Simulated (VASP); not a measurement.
# Al2GaN3 (Imm2) in VASP: notebook

The runs below take Al2GaN3 through relaxation of cell and atoms, single point, with PBE, r2SCAN.

Everything below comes from runs of VASP 6.6.1. Logs are shortened: lines on timing, memory, paths and dates and some standing lists are left out, and cuts for length are marked.

### Step 1. The structure

The structure is orthorhombic, space group Imm2 (No. 44). Conventional cell: a = 3.148 Å, b = 9.442 Å, c = 4.450 Å, α = 90.00°, β = 90.00°, γ = 90.00°. Al (site symmetry m) is surrounded by 4 N at 1.90 to 1.91 Å. Around Ga (site symmetry mm2) lie 4 N at 1.97 to 1.98 Å. N (site symmetry m) has 3 Al at 1.91 Å and 1 Ga at 1.98 Å as nearest neighbours. N (site symmetry mm2) has 2 Al at 1.90 Å and 2 Ga at 1.97 Å as nearest neighbours.

The cell was built by a generator and needn't be a form met in nature.

### Step 2. Relaxation of cell and atoms, PBE

The input, INCAR:

```
PREC     = Accurate       # precision mode
ENCUT    = 520            # plane-wave cutoff, eV
EDIFF    = 1E-6           # SCF threshold, eV
ISMEAR   = 0              # smearing method
SIGMA    = 0.03           # smearing width, eV
LREAL    = False          # projectors in reciprocal space
LASPH    = True           # aspherical terms in the spheres
NELM     = 120            # most SCF steps
ALGO     = Normal         # electronic algorithm
ISIF     = 3              # what is computed and relaxed
LWAVE    = False          # write WAVECAR
LCHARG   = False          # write CHGCAR
GGA      = PE             # functional
IBRION   = 2              # ionic algorithm
NSW      = 90             # ionic steps
EDIFFG   = -0.01          # ionic threshold
KPAR     = 4
```

The input, KPOINTS:

```
Automatic mesh
0
Gamma
  10 10 10
```

The input, POSCAR:

```
Al2GaN3
1.0
   -1.5740000000      4.7210000000      2.2250000000
    1.5740000000     -4.7210000000      2.2250000000
    1.5740000000      4.7210000000     -2.2250000000
Al Ga N
2 1 3
Direct
    0.6668879900      0.9995505600      0.6673374300
    0.3322131300      0.9995505600      0.3326625700
    0.0004494400      0.0004494400      0.0000000000
    0.0859413700      0.2573033700      0.8286380000
    0.4286653700      0.2573033700      0.1713620000
    0.7355056200      0.2355056200      0.5000000000
```

Potentials or basis: VASP PAW PBE potentials, release 64 (Al, Ga_d, N).

Command:

```bash
$ cat potpaw_PBE.64/Al/POTCAR potpaw_PBE.64/Ga_d/POTCAR potpaw_PBE.64/N/POTCAR > POTCAR
$ mpirun -np 4 vasp_std > vasp.out
```

OUTCAR:

```text
PREC = Accurate
   ENCUT = 520
   EDIFF = 1E-6
   ISMEAR = 0
   LREAL = False
   LASPH = True
   NELM = 120
   ISIF = 3
   GGA = PE
   IBRION = 2
   NSW = 90
   EDIFFG = -0.01

 ion  position               nearest neighbor table
   1  0.667  1.000  0.667-   6 1.90   4 1.91   5 1.91   5 1.91   2 3.14   2 3.14   2 3.14   2 3.14
                             3 3.14   2 3.16
   2  0.332  1.000  0.333-   6 1.90   5 1.91   4 1.91   4 1.91   1 3.14   1 3.14   1 3.14   1 3.14
                             3 3.14   1 3.16
   3  0.000  0.000  0.000-   6 1.97   6 1.97   5 1.98   4 1.98   2 3.14   1 3.14
   4  0.086  0.257  0.829-   1 1.91   2 1.91   2 1.91   3 1.98
   5  0.429  0.257  0.171-   2 1.91   1 1.91   1 1.91   3 1.98
   6  0.736  0.236  0.500-   1 1.90   2 1.90   3 1.97   3 1.97

  LATTYP: Found a body centered orthorhombic cell.
 ALAT       =     3.1480000000
 B/A-ratio  =     1.4135959339
 C/A-ratio  =     2.9993646760

  Lattice vectors:

 A1 = (   1.5740000000,  -4.7210000000,  -2.2250000000)
 A2 = (  -1.5740000000,  -4.7210000000,   2.2250000000)
 A3 = (  -1.5740000000,   4.7210000000,  -2.2250000000)

Analysis of symmetry for initial positions (statically):
=====================================================================
 Subroutine PRICEL returns:
 Original cell was already a primitive cell.

 Routine SETGRP: Setting up the symmetry group for a
 body centered orthorhombic supercell.

 Subroutine GETGRP returns: Found  4 space group operations
 (whereof  4 operations were pure point group operations)
 out of a pool of  8 trial point group operations.

The static configuration has the point symmetry C_2v.

Analysis of symmetry for dynamics (positions and initial velocities):
=====================================================================
 Subroutine PRICEL returns:
 Original cell was already a primitive cell.

 Routine SETGRP: Setting up the symmetry group for a
 body centered orthorhombic supercell.

 Subroutine GETGRP returns: Found  4 space group operations
 (whereof  4 operations were pure point group operations)
 out of a pool of  8 trial point group operations.

The dynamic configuration has the point symmetry C_2v.

 Subroutine INISYM returns: Found  4 space group operations
 (whereof  4 operations are pure point group operations),
 and found     1 'primitive' translations

----------------------------------------------------------------------------------------

[... 105 lines left out ...]
   NFREE  =      1    steps in history (QN), initial steepest desc. (CG)
   ISIF   =      3    stress and relaxation
   ISYM   =      2    0-nonsym 1-usesym 2-fastsym
   POTIM  = 0.5000    time-step for ionic-motion
   TEBEG  =    0.0;   TEEND  =   0.0 temperature during run
   PSTRESS=    0.0 pullay stress
   NELECT =      34.0000    total number of electrons
   NUPDOWN=      -1.0000    fix difference up-down
   EMIN   =  10.00;   EMAX   =-10.00  energy-range for DOS
   EFERMI =   0.00;   METHOD = LEGACY
   ISMEAR =     0;   SIGMA  =   0.03  broadening in eV -4-tet -1-fermi 0-gaus
   EFERMI_NEDOS =   21; number of points for ismear=-14 and -15
   IALGO  =     38    algorithm
   IMIX   =      4    mixing-type and parameters
     AMIX     =   0.40;   BMIX     =  1.00
     AMIX_MAG =   1.60;   BMIX_MAG =  1.00
  volume/ion in A,a.u.               =      11.02        74.38
  Fermi-wavevector in a.u.,A,eV,Ry     =   1.311470  2.478318 23.401374  1.719952
  Thomas-Fermi vector in A             =   2.441929
   LORBIT       =      0    0 simple, 1 ext, 2 COOP (PROOUT), +10 PAW based schemes
   GGA     = PE    functional components
   LHFCALC =     F    Hartree Fock is set to
   AEXX    =    0.0000 exact exchange contribution
   IVDW    =     0    specifies the selected vdW correction
   LEPSILON=     F    determine dielectric tensor
   LRPA    =     F    only Hartree local field effects (RPA)
 conjugate gradient relaxation of ions
 non-spin polarized calculation
 Gauss-broadening in eV      SIGMA  =   0.03
  energy-cutoff  :      520.00
  volume of cell :       66.13
 maximum number of plane-waves:      1805
 NGX is ok and might be reduce to    42
   NGX = 21   NGY = 21   NGZ = 21

--------------------------------------- Ionic step        1  -------------------------------------------

 number of electron      34.0000001 magnetization

 Free energy of the ion-electron system (eV)
  ---------------------------------------------------
  ext. energy  EPLUGINS =         0.00000000
  ---------------------------------------------------
  free energy    TOTEN  =       -41.84288870 eV

  energy without entropy =      -41.84288870  energy(sigma->0) =      -41.84288870

------------------------ aborting loop because EDIFF is reached ----------------------------------------

  FORCE on cell =-STRESS in cart. coord.  units (eV):
  Direction    XX          YY          ZZ          XY          YZ          ZX
  --------------------------------------------------------------------------------------
  -------------------------------------------------------------------------------------
  Total       -0.0684093     -0.0442810     -0.1152102      0.0000000      0.0000000      0.0000000
  in kB       -1.6572833     -1.0727528     -2.7910837      0.0000000      0.0000000      0.0000000
  external PRESSURE =      -1.8403732 kB  Pullay stress =       0.0000000 kB
[... 147 lines left out ...]
--------------------------------------- Ionic step        5  -------------------------------------------

 number of electron      34.0000001 magnetization

 Free energy of the ion-electron system (eV)
  ---------------------------------------------------
  ext. energy  EPLUGINS =         0.00000000
  ---------------------------------------------------
  free energy    TOTEN  =       -41.84328835 eV

  energy without entropy =      -41.84328835  energy(sigma->0) =      -41.84328835

 E-fermi :   5.6939     XC(G=0): -11.0882

 val. band max:        5.5146269720   @ k =   0.0000   0.0000   0.0000
 cond. band min:       8.5833130934   @ k =   0.0000   0.0000   0.0000
 fundamental gap:      3.0686861213
 Fermi energy:         5.6939288970

 k-point     1 :       0.0000    0.0000    0.0000
  band No.  band energies     occupation
      1      -9.6571      2.00000
      2      -8.3241      2.00000
      3      -8.0886      2.00000
      4      -7.3915      2.00000
      5      -7.3276      2.00000
      6      -7.2456      2.00000
[... 565 lines left out ...]
     20      11.6316      0.00000
     21      14.2411      0.00000

 [... further k-points ...]
[... 5 lines left out ...]
  --------------------------------------------------------------------------------------
  -------------------------------------------------------------------------------------
  Total       -0.0170703     -0.0120763     -0.0280351      0.0000000      0.0000000      0.0000000
  in kB       -0.4138943     -0.2928084     -0.6797513      0.0000000      0.0000000      0.0000000
  external PRESSURE =      -0.4621513 kB  Pullay stress =       0.0000000 kB
[... 21 lines left out ...]
  FREE ENERGIE OF THE ION-ELECTRON SYSTEM (eV)
  ---------------------------------------------------
  free  energy   TOTEN  =       -41.8432883543 eV

  energy  without entropy=      -41.8432883543  energy(sigma->0) =      -41.84328835

 reached required accuracy - stopping structural energy minimisation
```

OSZICAR:

```text
N       E                     dE             d eps       ncg     rms          rms(c)
DAV:   1     0.270468241862E+03    0.27047E+03   -0.16578E+04  7603   0.213E+03
DAV:   2    -0.132850929082E+02   -0.28375E+03   -0.27038E+03  8890   0.479E+02
DAV:   3    -0.472815883126E+02   -0.33996E+02   -0.33495E+02  8506   0.138E+02
DAV:   4    -0.486288818956E+02   -0.13473E+01   -0.13423E+01  9664   0.306E+01
[... 30 lines left out ...]
DAV:   1    -0.418433617225E+02   -0.10312E-03   -0.66299E-03  7443   0.111E+00    0.574E-02
DAV:   2    -0.418433038564E+02    0.57866E-04   -0.33908E-04 10543   0.417E-01    0.253E-02
DAV:   3    -0.418432894309E+02    0.14426E-04   -0.40850E-05 10080   0.168E-01    0.844E-03
DAV:   4    -0.418432886553E+02    0.77556E-06   -0.22458E-05  8377   0.354E-02    0.481E-03
DAV:   5    -0.418432883543E+02    0.30097E-06   -0.82858E-07  4306   0.833E-03
   5 F= -.41843288E+02 E0= -.41843288E+02  d E =-.299212E-04
```

Run time: 2.1 min. Hardware: 4 MPI ranks of Intel Xeon 6975P-C (Granite Rapids), shared host; peak memory 0.45 GiB.

Results:

| Property | Result |
| --- | --- |
| Free energy | -41.8433 eV |
| Relaxed volume | 11.01 Å³/atom |
| Relaxed cell | a = 5.450 Å, b = 5.450 Å, c = 5.450 Å, α = 146.43°, β = 59.97°, γ = 131.85° |
| Space group after relaxing (to 0.05 Å) | Imm2 (No. 44) |
| Energy gained by relaxing | 0.1 meV/atom |
| Ionic steps | 5 |
| Pressure after relaxing | 0.0 GPa |
| Largest force after relaxing | 0.008 eV/Å |
| Band gap on the k mesh | 3.07 eV, direct |

Forces on the atoms (eV/Å):
```
Al   0.000 -0.004  0.002
Al   0.000  0.004  0.002
Ga   0.000  0.000 -0.008
N    0.000  0.000  0.005
N    0.000  0.000  0.005
N    0.000  0.000 -0.006
```

The path:
```tsv
step	energy change (eV)	largest force (eV/Å)	pressure (GPa)	volume (Å³)
1	0.0000	0.0737	-0.18	66.13
2	-0.0003	0.0245	0.20	66.01
3	-0.0004	0.0147	0.04	66.04
4	-0.0004	0.0148	0.08	66.04
5	-0.0004	0.0078	-0.05	66.08
```

Final structure:
```xyz
6
Lattice="-1.5738 4.7208 2.2235 1.5738 -4.7208 2.2235 1.5738 4.7208 -2.2235" Properties=species:S:1:pos:R:3 pbc="T T T"
Al    1.5738    1.5833    2.2220
Al    1.5738   -1.5833    2.2220
Ga    0.0000    0.0000    0.0011
N     1.5738    3.1046   -1.0802
N     0.0000    1.6162    1.1433
N     0.0000    4.7208    1.0490
```

A k mesh can miss the band edges. A hybrid or GW would open this gap; PBE tends to underestimate it.

[end of part 1 of 2]
